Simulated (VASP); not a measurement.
# Ta: convergence, relaxation of the atoms

Ta, P1 (no. 1), 6 atoms in the cell. PBE, relaxation of the atoms; PAW potentials Ta_pv (PBE set). VASP 6.6.1.

Wanted: energy within 1 meV/atom; two shortest distances of each atom within 0.01 Å.

POSCAR:
```
Ta
1.0
    3.3025600000      0.0000000000      0.0000000000
    0.0000000000      3.3025600000      0.0000000000
    0.0000000000      0.0000000000      9.9076800000
Ta
6
Direct
    0.0119280000      0.0094980000      0.0012460000
   -0.0226600000      0.0112540000      0.3353900000
   -0.0065860000      0.0044520000      0.6681510000
    0.5108490000      0.4928580000      0.1694250000
    0.4892290000      0.4888440000      0.4955640000
    0.5172410000      0.4930950000      0.8302240000
```

The series start from Force threshold EDIFFG (eV/Å): -0.02; Electronic threshold EDIFF (eV): 1e-6; Relaxation method: conjugate gradient, POTIM 0.5; Mixing and least electronic steps: default. Each series keeps the choices made before it, and each single choice may use up half of a tolerance.

## Force threshold EDIFFG (eV/Å)

| Force threshold EDIFFG (eV/Å) | Energy less reference (meV/atom) | Two shortest distances of each atom, largest deviation (Å) | SCF iterations | Time (s) |
|---|---|---|---|---|
| -0.1 | 0.5 | 0.021 | 48 | 26 |
| -0.05 | 0.2 | 0.013 | 55 | 33 |
| -0.03 | 0.0 | 0.003 | 73 | 46 |
| -0.02 | 0.0 | 0.000 | 83 | 49 |
| -0.01 | 0.0 | 0.000 | 83 | 53 |
| -0.005 | 0.0 | 0.000 | 90 | 56 |
| -0.002 (reference) | 0.0 | 0.000 | 99 | 64 |

Chosen: -0.03, the loosest value from which every tighter one stays within half of the tolerance.

## Electronic threshold EDIFF (eV)

| Electronic threshold EDIFF (eV) | Energy less reference (meV/atom) | Two shortest distances of each atom, largest deviation (Å) | SCF iterations | Time (s) |
|---|---|---|---|---|
| 0.001 | 0.0 | 0.001 | 58 | 41 |
| 0.0001 | 0.0 | 0.001 | 44 | 29 |
| 1e-5 | 0.0 | 0.001 | 59 | 34 |
| 1e-6 | 0.0 | 0.001 | 73 | 46 |
| 1e-7 (reference) | 0.0 | 0.000 | 84 | 45 |

Chosen: 0.001.

The chosen value ran slower here than the next tighter one.

## Relaxation method

| Relaxation method | Energy less reference (meV/atom) | Two shortest distances of each atom, largest deviation (Å) | SCF iterations | Time (s) |
|---|---|---|---|---|
| conjugate gradient, POTIM 0.5 | 0.0 | 0.000 | 58 | 41 |
| conjugate gradient, POTIM 0.2 | 0.0 | 0.002 | 55 | 36 |
| conjugate gradient, POTIM 1.0 | 0.0 | 0.004 | 41 | 26 |
| quasi-Newton, POTIM 0.5 | 0.1 | 0.009 | 30 | 18 |
| quasi-Newton, POTIM 0.3, 10 steps kept | 0.1 | 0.008 | 33 | 20 |
| quasi-Newton, POTIM 0.5, at least 5 electronic steps | 0.0 | 0.002 | 42 | 23 |
| damped dynamics, POTIM 0.2, SMASS 0.4 | 0.0 | 0.001 | 53 | 36 |
| damped dynamics, POTIM 0.4, SMASS 0.8 | 0.1 | 0.006 | 37 | 25 |
| velocity quench, POTIM 0.1 | 0.1 | 0.007 | 39 | 25 |

Chosen: conjugate gradient, POTIM 1.0, which stays within half of the tolerance.

## Mixing and least electronic steps

| Mixing and least electronic steps | Energy less reference (meV/atom) | Two shortest distances of each atom, largest deviation (Å) | SCF iterations |
|---|---|---|---|
| default | 0.0 | 0.000 | 41 |
| MAXMIX 40 | 0.0 | 0.001 | 39 |
| NELMIN 4 | 0.0 | 0.002 | 47 |
| NELMIN 4, MAXMIX 40 | 0.0 | 0.001 | 45 |
| ALGO Fast | 0.1 | 0.004 | 53 |

Chosen: default.

## All choices together

| Input | Energy less reference (meV/atom) | Two shortest distances of each atom, largest deviation (Å) | Time (s) |
|---|---|---|---|
| program defaults (naive) | 0.0 | 0.003 | 31 |
| chosen settings | 0.0 | 0.005 | 26 |
| reference settings throughout | 0.0 | 0.000 | 58 |

The tolerance is met.

## The input

INCAR:
```
SYSTEM = Ta
  PREC = Normal
  ENCUT = 300
  EDIFF = 0.001
  ISMEAR = 1
  SIGMA = 0.1
  LREAL = .False.
  LASPH = .True.
  NELM = 100
  ALGO = Normal
  LWAVE = .False.
  LCHARG = .False.
  IBRION = 2
  NSW = 150
  ISIF = 2
  EDIFFG = -0.03
  POTIM = 1.0
  KPAR = 8
```

KPOINTS:
```
k-points
0
Gamma
  7 7 3
```

Commands:
```
cat potpaw_PBE.64/Ta_pv/POTCAR > POTCAR
mpirun -np 8 vasp_std > vasp.out
```

The naive input happens to agree within the tolerance here, in 31 s.

Limits: the start was distorted on purpose (atoms moved at random), so the space group given is the start's and not the crystal's.

The chosen input took VASP 6.6.1 26 s on 8 cores (Intel Xeon 6975P-C (Granite Rapids)), a shared host.

## An input that fails: ionic step far too long

VASP's message: internal error in: us.F  at line: 1398 internal ERROR SETYLM_AUG: -26 19 478 2 -27 18 18 If you are not a developer, you should not encounter this problem. Please submit a bug report.

Changes against the starting input:
```
- NELM = 100
- IBRION = 2
- NSW = 150
- POTIM = 0.5
+ NELM = 60
+ IBRION = 3
+ NSW = 30
+ POTIM = 5.0
+ SMASS = 0.4
```
